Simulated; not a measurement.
**Ag started on a Si site in β-Si3N4, 42 atoms, charge −1**

Method: DFT, HSE06, PAW, plane waves in the unnamed code.

Input file:

```yaml
crystal:
  lattice:
    - [7.624715, 0.000000, 0.000000]
    - [-3.812357, 6.603197, 0.000000]
    - [0.000000, 0.000000, 8.731299]
  atoms:
    - { symbol: Si, position: [0.170849, 0.755041, 0.084718] }
    - { symbol: Si, position: [0.167210, 0.776737, 0.422557] }
    - { symbol: Si, position: [0.171843, 0.762735, 0.750602] }
    - { symbol: Si, position: [0.217134, 0.384962, 0.077699] }
    - { symbol: Si, position: [0.234937, 0.404765, 0.748518] }
    - { symbol: Si, position: [0.590528, 0.825911, 0.084504] }
    - { symbol: Si, position: [0.605804, 0.846482, 0.421770] }
    - { symbol: Si, position: [0.594120, 0.830106, 0.751593] }
    - { symbol: Si, position: [0.824944, 0.240200, 0.248150] }
    - { symbol: Si, position: [0.838575, 0.245825, 0.579909] }
    - { symbol: Si, position: [0.823437, 0.236306, 0.912613] }
    - { symbol: Si, position: [0.764907, 0.594604, 0.249697] }
    - { symbol: Si, position: [0.758237, 0.590712, 0.585816] }
    - { symbol: Si, position: [0.764739, 0.593248, 0.917047] }
    - { symbol: Si, position: [0.404504, 0.159556, 0.242384] }
    - { symbol: Si, position: [0.409976, 0.177019, 0.585516] }
    - { symbol: Si, position: [0.403548, 0.166273, 0.913909] }
    - { symbol: Ag, position: [0.278454, 0.445733, 0.382138] }
    - { symbol: N, position: [0.329873, 0.650626, 0.094852] }
    - { symbol: N, position: [0.349965, 0.717217, 0.448182] }
    - { symbol: N, position: [0.334025, 0.665684, 0.760257] }
    - { symbol: N, position: [0.659993, 0.335447, 0.244360] }
    - { symbol: N, position: [0.669928, 0.335255, 0.584126] }
    - { symbol: N, position: [0.661784, 0.333508, 0.913553] }
    - { symbol: N, position: [0.346432, 0.012766, 0.075903] }
    - { symbol: N, position: [0.333474, 0.036296, 0.416856] }
    - { symbol: N, position: [0.337666, 0.022535, 0.748394] }
    - { symbol: N, position: [0.963164, 0.310847, 0.078506] }
    - { symbol: N, position: [0.960373, 0.317789, 0.410260] }
    - { symbol: N, position: [0.974434, 0.312753, 0.750298] }
    - { symbol: N, position: [0.698050, 0.671154, 0.083479] }
    - { symbol: N, position: [0.691596, 0.670777, 0.415817] }
    - { symbol: N, position: [0.697442, 0.672141, 0.752922] }
    - { symbol: N, position: [0.673790, 0.975102, 0.247699] }
    - { symbol: N, position: [0.692053, 0.982069, 0.589718] }
    - { symbol: N, position: [0.671826, 0.971894, 0.918126] }
    - { symbol: N, position: [0.027550, 0.704702, 0.251994] }
    - { symbol: N, position: [0.020926, 0.705986, 0.586681] }
    - { symbol: N, position: [0.026705, 0.697290, 0.918080] }
    - { symbol: N, position: [0.252070, 0.255584, 0.219502] }
    - { symbol: N, position: [0.314725, 0.330267, 0.599404] }
    - { symbol: N, position: [0.288854, 0.314221, 0.914245] }
  symmetry: { detect: false }
kpoints:
  mp_grid: { grid: [1, 1, 1], shift: [0.25, 0.25, 0.25] }
hamiltonian:
  xc: hse06
total_charge: -1
scf:
  occupations: { method: fermi_dirac, width: 0.01 }
output:
  forces: true
  eigenvalues: true
  populations: true
  charged_corrections: { epsilon: 8 }
  eigenstates: { kpoints: [[0.25, 0.25, 0.25]], e_range: [-6.0, 6.0], localisation: true }
```

Launch command:

```sh
dft run in.yaml --threads 7 --pin off --max-ram 13300MiB --runs-dir r --events-out ev --progress --plain
```

The program printed, less machine lines and repeats, with […] for rows cut from tables:

```
Pseudopotentials: kind: paw
Functional definition: HSE06
  parameter a = 0.25
  parameter omega = 0.11/bohr
  exchange = pbe_x - a*pbe_x_sr(omega) + a*exact_x_sr(omega)
  correlation = pbe_c
Crystal: 42 atoms, lattice volume = 439.599 Å³
Basis set: ecut = 420 eV, 8663 PW (Γ), exchange–correlation on 108×108×120 points (8 copies of the dense FFT grid, shifted against one another)
Bands: 146, of which v1, the nominal top of the filled ones, is band 104 counted from 1 (103 counted from 0)
Symmetry: 1 space group operations
k-points: 1
Non-local potential: Si, projectors of the file, l = 0: 2, l = 1: 2, l = 2: 2
Non-local potential: Ag, projectors of the file, l = 0: 3, l = 1: 2, l = 2: 2, l = 3: 1
Non-local potential: N, projectors of the file, l = 0: 2, l = 1: 2, l = 2: 1
PAW form: soft (Blöchl's): semilocal exchange-correlation on the pseudo side does not see the compensation charge
PAW frozen core: Si, regenerated for the run's functional, and the local potential with it (the file was generated under x = pbe(κ = 0.804, μ = 0.2195149727645171), c = pbe(β = 0.06672455060314922))
PAW frozen core: Ag, regenerated for the run's functional, and the local potential with it (the file was generated under x = pbe(κ = 0.804, μ = 0.2195149727645171), c = pbe(β = 0.06672455060314922))
PAW frozen core: N, regenerated for the run's functional, and the local potential with it (the file was generated under x = pbe(κ = 0.804, μ = 0.2195149727645171), c = pbe(β = 0.06672455060314922))
PAW one-centre angular grid: Si, 110 points (default); XC on 64 Gauss nodes
PAW one-centre angular grid: Ag, 590 points (default); XC on 96 Gauss nodes
PAW one-centre angular grid: N, 110 points (default); XC on 64 Gauss nodes
Initial density: superposition of atomic densities (neutral atoms scaled as one to the charged cell's electrons: chi_scale 0, normalization atom), corrected by the library's trained network
Initial wavefunctions: pseudopotential atomic-orbital guess
Functional: x = pbe(κ = 0.804, μ = 0.2195149727645171), c = pbe(β = 0.06672455060314922), warm-up for x = pbe(κ = 0.804, μ = 0.2195149727645171) + 0.25 (exact − pbe) at short range (hse, ω = 0.20786987370883472 Å⁻¹), c = pbe(β = 0.06672455060314922); HSE06 as pw.x's `hse` composes it (authors' and Libxc's form: `xc: wpbeh`)
SCF iter   1: F=—  HF=-27641.746854 eV  |F-HF|=—  |Δ(HF+E_count)|=         —  Δρ=1.70e-2  dr2=1.61e0  ethr=1.77e-3  ⟨swp⟩=13.0  Hψ=802  notcnv=0
preconditioner: auto → none  [insulator: Δε(μ)=0.966 eV  Ē_g=13.917 eV  σ=0.010 eV  W_gap=1.00  n_scr=108 (ndim 8)  ℏωp=25.0 eV  f_vac=0.037  D(μ)=0.00/eV (n_scr^D=0)]
SCF iter   2: F=—  HF=-27641.885696 eV  |F-HF|=—  |Δ(HF+E_count)|=   1.39e-1  Δρ=1.88e-2  dr2=2.45e0  ethr=7.74e-4  ⟨swp⟩=7.0  Hψ=467  notcnv=0
iter 3 solved again at ethr=3.23e-5 eV; its pass at ethr=7.74e-4 eV (dr2=6.72e-2 eV) is discarded
SCF iter   3: F=—  HF=-27641.403050 eV  |F-HF|=—  |Δ(HF+E_count)|=   4.83e-1  Δρ=4.35e-3  dr2=6.72e-2  ethr=3.23e-5  ⟨swp⟩=4.0  Hψ=698  notcnv=0  defer=1
SCF iter   4: F=—  HF=-27641.399738 eV  |F-HF|=—  |Δ(HF+E_count)|=   3.31e-3  Δρ=3.47e-3  dr2=5.62e-2  ethr=3.23e-5  ⟨swp⟩=7.0  Hψ=412  notcnv=0
SCF iter   5: F=—  HF=-27641.392183 eV  |F-HF|=—  |Δ(HF+E_count)|=   7.56e-3  Δρ=1.06e-3  dr2=2.22e-3  ethr=2.70e-5  ⟨swp⟩=5.0  Hψ=341  notcnv=0  defer=2
SCF iter   6: F=—  HF=-27641.392375 eV  |F-HF|=—  |Δ(HF+E_count)|=   1.92e-4  Δρ=4.53e-4  dr2=7.98e-4  ethr=1.07e-6  ⟨swp⟩=6.0  Hψ=384  notcnv=0  defer=1
SCF iter   7: F=—  HF=-27641.392360 eV  |F-HF|=—  |Δ(HF+E_count)|=   1.47e-5  Δρ=1.72e-4  dr2=1.13e-4  ethr=3.84e-7  ⟨swp⟩=4.0  Hψ=265  notcnv=0  defer=1
SCF iter   8: F=-27641.392368 eV  HF=-27641.392364 eV  |F-HF|=4.02e-6  |Δ(HF+E_count)|=   4.36e-6  Δρ=9.33e-5  dr2=1.95e-5  ethr=5.41e-8  ⟨swp⟩=3.0  Hψ=257  notcnv=0
SCF 1 stopped early in 8 iterations: F = -27641.392368 eV  dr2 = 1.95e-5
  greatest PAW one-centre occupation: 1.000 electrons in one spin orbital (limit 2), on the Ag atom at site 17 (counted from 0), in its partial waves of l = 0
Initial density: handed on by an earlier stage of this run
Initial wavefunctions: those handed on with the density
Functional: x = pbe(κ = 0.804, μ = 0.2195149727645171) + 0.25 (exact − pbe) at short range (hse, ω = 0.20786987370883472 Å⁻¹), c = pbe(β = 0.06672455060314922); HSE06 as pw.x's `hse` composes it (authors' and Libxc's form: `xc: wpbeh`)
Exchange kernel: α = 0.2500, screened, ω = 0.2079 Å⁻¹, Wigner–Seitz truncation, v(0) = 745.9571 eV·Å³, q-mesh 1×1×1, nearest image of the exchange supercell L = 7.62 Å, pair-density grid 36×36×45, without the augmentation charges, whose exchange is taken in its separable form (sized by the pseudopotential files, 45×45×60 at the most)
Frozen-core exchange: fock
SCF iter   1: F=—  HF=-27653.486276 eV  |F-HF|=—  |Δ(HF+E_count)|=         —  Δρ=7.11e-3  dr2=1.28e-1  ethr=9.37e-8  ⟨swp⟩=12.0  Hψ=985  notcnv=0
preconditioner: auto → none  [insulator: Δε(μ)=1.647 eV  Ē_g=16.115 eV  σ=0.010 eV  W_gap=1.00  n_scr=108 (ndim 8)  ℏωp=25.0 eV  f_vac=0.036  D(μ)=0.00/eV (n_scr^D=0)]
SCF iter   2: F=—  HF=-27653.441167 eV  |F-HF|=—  |Δ(HF+E_count)|=   4.51e-2  Δρ=3.38e-3  dr2=3.63e-2  ethr=9.37e-8  ⟨swp⟩=5.0  Hψ=620  notcnv=0
SCF iter   3: F=—  HF=-27653.440502 eV  |F-HF|=—  |Δ(HF+E_count)|=   6.65e-4  Δρ=2.38e-3  dr2=5.24e-2  ethr=9.37e-8  ⟨swp⟩=5.0  Hψ=618  notcnv=0
SCF iter   4: F=—  HF=-27653.431245 eV  |F-HF|=—  |Δ(HF+E_count)|=   9.26e-3  Δρ=4.10e-4  dr2=8.86e-3  ethr=9.37e-8  ⟨swp⟩=5.0  Hψ=564  notcnv=0
SCF iter   5: F=—  HF=-27653.506024 eV  |F-HF|=—  |Δ(HF+E_count)|=   7.48e-2  Δρ=8.80e-4  dr2=2.67e-3  ethr=9.37e-8  ⟨swp⟩=5.0  Hψ=640  notcnv=0
SCF iter   6: F=—  HF=-27653.505305 eV  |F-HF|=—  |Δ(HF+E_count)|=   7.19e-4  Δρ=2.61e-4  dr2=4.30e-4  ethr=9.37e-8  ⟨swp⟩=4.0  Hψ=369  notcnv=0
SCF iter   7: F=—  HF=-27653.506703 eV  |F-HF|=—  |Δ(HF+E_count)|=   1.40e-3  Δρ=3.12e-4  dr2=4.10e-4  ethr=8.88e-8  ⟨swp⟩=5.0  Hψ=433  notcnv=0
SCF iter   8: F=-27653.506605 eV  HF=-27653.506611 eV  |F-HF|=5.91e-6  |Δ(HF+E_count)|=   9.22e-5  Δρ=5.44e-5  dr2=2.89e-5  ethr=8.88e-8  ⟨swp⟩=3.0  Hψ=287  notcnv=0
SCF 2 stopped early in 8 iterations: F = -27653.506605 eV  dr2 = 2.89e-5
  Residual-converged pass: ⟨swp⟩=4.0  Hψ=444  notcnv=0  max |occ|·‖R‖ = 5.5e-6 eV (tolerance 6.7e-6 eV)  dr2=2.91e-5  dr2_onsite=9.87e-7  max |Δocc| = 0.0e0
  greatest PAW one-centre occupation: 1.001 electrons in one spin orbital (limit 2), on the Ag atom at site 17 (counted from 0), in its partial waves of l = 0
hybrid outer 1: dexx = +8.217e-2 eV, tail = 1.10e-4 eV
SCF iter   1: F=—  HF=-27653.505732 eV  |F-HF|=—  |Δ(HF+E_count)|=         —  Δρ=9.02e-5  dr2=3.70e-5  ethr=2.64e-7  ⟨swp⟩=7.0  Hψ=375  notcnv=0
preconditioner: auto → none  [insulator: Δε(μ)=1.665 eV  Ē_g=16.120 eV  σ=0.010 eV  W_gap=1.00  n_scr=108 (ndim 8)  ℏωp=25.0 eV  f_vac=0.037  D(μ)=0.00/eV (n_scr^D=0)]
SCF iter   2: F=—  HF=-27653.505726 eV  |F-HF|=—  |Δ(HF+E_count)|=   6.36e-6  Δρ=2.31e-5  dr2=4.90e-6  ethr=1.38e-8  ⟨swp⟩=3.0  Hψ=270  notcnv=0
SCF iter   3: F=—  HF=-27653.505734 eV  |F-HF|=—  |Δ(HF+E_count)|=   8.43e-6  Δρ=2.79e-5  dr2=3.15e-6  ethr=9.81e-10  ⟨swp⟩=6.0  Hψ=351  notcnv=0
SCF iter   4: F=—  HF=-27653.505736 eV  |F-HF|=—  |Δ(HF+E_count)|=   1.80e-6  Δρ=2.22e-5  dr2=1.98e-6  ethr=9.71e-10  ⟨swp⟩=4.0  Hψ=274  notcnv=0  defer=6
SCF iter   5: F=—  HF=-27653.505736 eV  |F-HF|=—  |Δ(HF+E_count)|=   2.39e-8  Δρ=6.15e-6  dr2=3.14e-7  ethr=8.51e-10  ⟨swp⟩=6.0  Hψ=327  notcnv=0
SCF iter   6: F=—  HF=-27653.505736 eV  |F-HF|=—  |Δ(HF+E_count)|=   4.67e-8  Δρ=3.45e-6  dr2=9.84e-8  ethr=9.60e-11  ⟨swp⟩=7.0  Hψ=370  notcnv=0
SCF iter   7: F=—  HF=-27653.505736 eV  |F-HF|=—  |Δ(HF+E_count)|=   5.96e-9  Δρ=2.70e-6  dr2=4.74e-8  ethr=3.65e-11  ⟨swp⟩=7.0  Hψ=343  notcnv=0
SCF iter   8: F=-27653.505736 eV  HF=-27653.505736 eV  |F-HF|=4.99e-9  |Δ(HF+E_count)|=   6.02e-9  Δρ=9.27e-7  dr2=5.89e-9  ethr=2.10e-11  ⟨swp⟩=6.0  Hψ=306  notcnv=0  defer=2
SCF 3 converged in 8 iterations: F = -27653.505736 eV  dr2 = 5.89e-9
  Residual-converged pass: ⟨swp⟩=3.0  Hψ=262  notcnv=0  max |occ|·‖R‖ = 1.9e-6 eV (tolerance 2.0e-6 eV)  dr2=6.08e-9  dr2_onsite=1.75e-10  max |Δocc| = 0.0e0
hybrid outer 2: dexx = +2.003e-5 eV, tail = 4.07e-8 eV, Δε = 3.46e-3 eV (about 8.45e-5 eV left of the loop's levels), ΔF = 8.04e-3 eV/Å (tail 1.11e-3)
SCF iter   1: F=—  HF=-27653.505736 eV  |F-HF|=—  |Δ(HF+E_count)|=         —  Δρ=1.70e-6  dr2=1.45e-8  ethr=9.78e-11  ⟨swp⟩=11.0  Hψ=426  notcnv=0
SCF iter   2: F=—  HF=-27653.505736 eV  |F-HF|=—  |Δ(HF+E_count)|=  4.40e-10  Δρ=1.21e-6  dr2=1.02e-8  ethr=6.66e-12 (applied; sched 6.52e-12)  ⟨swp⟩=7.0  Hψ=338  notcnv=0
SCF iter   3: F=-27653.505736 eV  HF=-27653.505736 eV  |F-HF|=2.26e-10  |Δ(HF+E_count)|=   1.19e-9  Δρ=4.80e-7  dr2=3.97e-10  ethr=5.15e-12 (applied; sched 4.48e-12)  ⟨swp⟩=4.0  Hψ=261  notcnv=0  defer=2
SCF 4 converged in 3 iterations: F = -27653.505736 eV  dr2 = 3.97e-10
  Residual-converged pass: ⟨swp⟩=3.0  Hψ=305  notcnv=0  max |occ|·‖R‖ = 6.3e-7 eV (tolerance 8.5e-7 eV)  dr2=3.73e-10  dr2_onsite=8.24e-11  max |Δocc| = 0.0e0
hybrid outer 3: dexx = +4.053e-9 eV, tail = 9.74e-10 eV, Δε = 6.72e-5 eV (about 1.46e-5 eV left of the loop's levels), ΔF = 4.28e-4 eV/Å (tail 3.13e-4)
NSCF: frozen V_eff on 1 k-points
hybrid SCF converged: 3 outer / 19 inner (+8 warm-up), last move |dexx| = 4.05e-9 eV, tail = 9.74e-10 eV
Stability not checked: this state was not tested for a lower state beside it, because the functional holds exact exchange (a hybrid, or Hartree-Fock), whose exchange loop this test does not read (fock_operator; see scf.lower_state_search)
Free energy (F): -27653.505736 eV
Harris-Foulkes:  -27653.505736 eV  (|F-HF|=2.26e-10)
Internal energy: -27653.505736 eV  (E = F + TS)
E sigma→0 (E₀):  -27653.505736 eV
Fermi energy:    8.655365 eV
--- Per-component energies (eV) ---
  E_band       = -480.406504
  E_kinetic    = 4566.756101
  E_local      = -10376.867407  (includes V_loc(G=0)·N_el)
  E_nonlocal   = 1560.691128
  E_hartree    = 3987.472512
  E_xc         = -2117.930311
  E_vxc        = -2356.092277  (∫ρ·V_xc dr)
  E_exx        = -522.897458  (= α·E_x^exact, valence–valence)
  E_paw        = -15680.273720  (= ΣΔE_a)
  E_vpaw       = -804.046839  (= ΣTr[D̂ρ^β])
  E_aug_tail   = 0.002756  (compensation charges beyond the density's cutoff)
  E_ewald      = -9068.343995
  E_core_change = -2.115344  (= ΣΔE_core)
  E_smearing   = -0.000000  (= −TS)
  E_closure    = 0.000001  (closes the sum)
  E_deformation_potential = -16.588628  (in the stress; not in F)
  Σ components = -27653.505736   (vs F -27653.505736, Δ=-3.64e-12)
--- Forces (eV/Å), atoms counted from 1 ---
  atom   1  Si     0.03554647     0.14106084    -0.03321647
  atom   2  Si    -0.00817000     0.17157531     0.05013781
  atom   3  Si     0.04150982     0.10999386     0.02274144
  atom   4  Si     0.03017720    -0.14489043    -0.14206112
  atom   5  Si     0.05717200    -0.04619451    -0.05557356
  atom   6  Si     0.07723237    -0.00202716    -0.01207933
  atom   7  Si     0.06400608     0.07773464     0.06542519
  atom   8  Si     0.05320392    -0.04208046     0.03609936
  atom   9  Si    -0.01477987    -0.02081910     0.03755685
  atom  10  Si    -0.05509768    -0.02969333     0.00692075
  atom  11  Si    -0.01491101    -0.02321159     0.01651747
  atom  12  Si     0.03269197     0.02013089    -0.01311571
  atom  13  Si     0.05098922     0.00335770     0.02579575
  atom  14  Si     0.01560738     0.00274126    -0.02286339
  atom  15  Si    -0.09461208    -0.04636064    -0.02665327
  atom  16  Si    -0.09843233     0.06630169     0.02120323
  atom  17  Si    -0.00874276    -0.02609096    -0.02986463
  atom  18  Ag    -0.14442352     0.12685615     0.02097709
  atom  19  N     -0.02389680    -0.03416171     0.05454057
  atom  20  N      0.02837304    -0.14852664    -0.17995689
  atom  21  N     -0.02259392     0.01928474    -0.05536273
  atom  22  N     -0.01068174     0.01398535     0.01235301
  atom  23  N     -0.03232961     0.04245247     0.00299818
  atom  24  N      0.02470590     0.02799258     0.01347595
  atom  25  N     -0.09642051     0.02613623     0.05209941
  atom  26  N     -0.01371770    -0.02531077    -0.01525264
  atom  27  N     -0.06765178     0.02166801     0.02696861
  atom  28  N      0.01055099    -0.08460393     0.00396314
  atom  29  N     -0.14743757    -0.15517503    -0.04042995
  atom  30  N     -0.03705700    -0.07300501    -0.02558522
  atom  31  N      0.05301887    -0.01849413     0.01797308
  atom  32  N     -0.01062568    -0.03954545    -0.04451550
  atom  33  N      0.06729743    -0.02454210    -0.01422180
  atom  34  N     -0.00194809    -0.03709045     0.06981824
  atom  35  N     -0.04334760    -0.06156090    -0.09627297
  atom  36  N      0.01027112    -0.05845729    -0.00421009
  atom  37  N      0.07498145     0.00692126     0.01668423
  atom  38  N      0.09580588     0.02395100    -0.03449473
  atom  39  N      0.04461926     0.01459932     0.02846401
  atom  40  N      0.05659088     0.23774796    -0.00720928
  atom  41  N      0.08100592    -0.05177637     0.19149057
  atom  42  N     -0.05847535     0.03913182     0.05873084
  max |Σ_I F_I| component: 5.12e-6 eV/Å
--- Charged-cell corrections in eV (Makov–Payne, q = -1.000 e, ε = 8.000) ---
  F (periodic)     = -27653.505736  (uncorrected; the corrections below are reported, never added to it)
  E_corr1          = +0.333537  (monopole, q²α_M/2εL)
  F Makov-Payne    = -27653.172199  (F + E_corr1; no measured alignment; for a localised charge, not one spread in a band: unchecked)
--- Band table (eV) ---
  k-point 0: bands = ["-88.7817", "-51.2801", "-50.7824", "-50.6414", "-11.6926", "-11.2392", "-11.0931", "-10.9105", "-10.6066", "-10.2557", "-9.9761", "-9.8561", "-9.6641", "-9.5095", "-9.4149", "-9.1732", "-8.9453", "-8.8108", "-8.7243", "-8.5666", "-8.5146", "-8.4579", "-8.3574", "-8.3153", "-8.1544", "-7.9594", "-7.8842", "-7.5441", "-2.6173", "-2.1466", "-2.0303", "-1.9561", "-1.6195", "-1.4 …
--- Löwdin populations: 42 sites ---
  site symbol       q [e]
     0     Si      2.5364
     1     Si      2.5408
     2     Si      2.5276
     3     Si      2.5788
     4     Si      2.5412
     5     Si      2.5270
     6     Si      2.5500
     7     Si      2.5202
     8     Si      2.5382
     9     Si      2.5373
    10     Si      2.5230
    11     Si      2.5339
    12     Si      2.5225
    13     Si      2.5206
    14     Si      2.5432
    15     Si      2.5358
    16     Si      2.5131
    17     Ag     17.7928
    18      N      5.9943
    19      N      5.9601
    20      N      6.0061
    21      N      6.0227
    22      N      6.0237
    23      N      6.0160
    24      N      6.0026
    25      N      5.9889
    26      N      6.0132
    27      N      6.0211
    28      N      6.0312
    29      N      6.0140
    30      N      6.0096
    31      N      5.9898
    32      N      6.0072
    33      N      6.0048
    34      N      6.0048
    35      N      6.0042
    36      N      5.9995
    37      N      6.0013
    38      N      6.0027
    39      N      5.9961
    40      N      6.0827
    41      N      6.0171
  spilling = 0.013962 (of n_electrons = 208.000000)
```

Absolute energies hang on the potentials; compare differences alone.

The atoms are those of an earlier PBEsol relaxation. One k point and one spin start were run, so the state needn't be the lowest, and an added charge can sit in a band of the host.

Time: 46 s of wall time on 7 threads of a Neoverse-V2 processor, on a host shared with other runs; peak host memory 1.7 GiB.
